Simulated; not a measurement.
**Formation energy of Li₂Mg**

```
Li Mg
1.0
     2.64801    1.52883    5.05048
    -2.64801    1.52883    5.05048
     0.00000   -3.05766    5.05048
Li Mg
4 2
Direct
  0.33257 0.00000 0.66743
  0.66743 0.33257 0.00000
  0.00000 0.66743 0.33257
  0.50000 0.50000 0.50000
  0.83274 0.83274 0.83274
  0.16726 0.16726 0.16726
```

The cell comes from a relaxation on PAW files under the same functional, begun from a database entry that needn't be the ground state.

Level of theory: DFT with PBEsol, scalar-relativistic, in the program; a Γ-centred 7×7×7 k mesh, Fermi–Dirac smearing of 0.05 eV, no spin polarisation. LAPW: all electrons, basis error target 1 meV/atom; PAW: frozen-core files, cutoff 420 eV.

The elements are taken as Li bcc, Mg hcp, each relaxed on PAW files under the same functional and computed by the same method as the compound; zero-point and thermal terms are left out.

The PAW files were made under PBE.

Question: What is the formation energy by LAPW, and how far do the other methods lie from it?

Answer: -0.034 eV/atom; PAW 0.0 meV/atom. The compound is bound against these elements; other compounds of the system weren't compared.

Question: Give the LAPW value for one formula unit in kJ/mol.

Answer: -0.034 eV/atom × 3 atoms × 96.485 kJ/(mol·eV) = -9.8 kJ/mol, at zero temperature and without zero-point motion.

Cost: of two timed runs behind this (inputs of 6 atoms), the shorter needed 11 s of wall time and the longer 29 s, on 2 threads of Arm Neoverse N1. Launch command: `dft run input.yaml --threads 2 --pin off --max-ram 5120MiB --backend cpu --events-out ev --progress --plain --runs-dir out`. The hosts were shared, so the times are rough. The program was a development build.
